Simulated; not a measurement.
CuCl built on the zincblende prototype, relaxed with r2SCAN in a PAW code: space group F-43m (No. 216), cubic; conventional cell a = 5.358 Å, 19.22 Å³ an atom. Cu has 4 Cl at 2.32 Å; Cl has 4 Cu at 2.32 Å. The cell was then strained (x, y and z are the cube axes), with the atoms relaxed again; stress is positive in compression. The values are computed, spin-unpolarised, and not measurements.

- Uniaxial -1.95 % along z, other directions held: r2SCAN's stress changes by +1.29 GPa along the strain and +1.11 GPa across it.
- Isotropic +0.5 % on every length: the pressure changes by -0.82 GPa, and the HSE06 gap (Γ) goes from 2.409 to 2.390 eV.
- Epitaxial strain of -0.5 % in the (001) plane: the free normal strain is +0.81 % and the in-plane stress changes by +0.15 GPa.
- Uniaxial strain of -2.0 % along [111], atoms relaxed: the xy stress changes by +0.172 GPa.

Problem. Estimate C₁₁, C₁₂ and the bulk modulus from the uniaxial step.

Solution. With compression positive, C₁₁ ≈ −Δσ∥/ε = (-1.29)/(-0.0195) = 66 GPa and C₁₂ ≈ (-1.11)/(-0.0195) = 57 GPa; B = (C₁₁ + 2C₁₂)/3 = 60 GPa. A one-sided step carries third-order terms: it reads high by some per cent.

Problem. What bulk modulus does the isotropic step give?

Solution. Δ ln V = 3 ln(1.0050) = +0.0150, so B ≈ −ΔP/Δ ln V = 55 GPa, against 60 GPa from C₁₁ and C₁₂; one-sided steps of finite size carry third-order terms.

Problem. Give the volume deformation potential of that gap and its pressure coefficient.

Solution. a_V = ΔE_g/Δ ln V = (-0.019)/(+0.0150) = -1.27 eV; dE_g/dP = −a_V/B = +23 meV/GPa, with HSE06's gap and r2SCAN's modulus.

Problem. What do the film's normal strain and stress say about the elastic constants?

Solution. ε⊥/ε∥ = (+0.0081)/(-0.0050) = -1.62, which linear elasticity sets to −2C₁₂/C₁₁ = -1.72 from the uniaxial step. The biaxial modulus is M = −Δσ/ε∥ = 30 GPa (C₁₁ + C₁₂ − 2C₁₂²/C₁₁ = 25 GPa).

Problem. How much elastic energy does the film store, with 19.22 Å³ an atom?

Solution. u = M ε∥² = −Δσ ε∥ = -0.15 × (-0.0050) = 0.0008 GPa, and 1 GPa Å³ is 6.2415 meV: 0.09 meV an atom. The total energies of the two runs differ by 0.08 meV an atom.

Problem. Estimate C₄₄.

Solution. A strain ε along [111] has ε_xy = ε/3 = -0.00667, an engineering shear of 2ε/3, so C₄₄ ≈ −Δσ_xy/(2ε/3) = 13 GPa, atoms relaxed.

The meshes of the hybrids are coarse, so their gaps aren't converged to the digits shown.

Wall-clock times with 2 atoms in the input: r2SCAN single point (5 runs), 1.4 to 2.6 s each; HSE06 single point (2 runs), 16 to 17 s each. They ran on 4 threads of Arm Neoverse V2 (where recorded). Launch command of the longest: `dft run input.yaml --threads 4 --pin off --max-ram 4608MiB --backend cpu --events-out ev --progress --plain --runs-dir out`. Each time covers all that its run computed. Some hosts were shared, so the times are rough. The program was a development build.
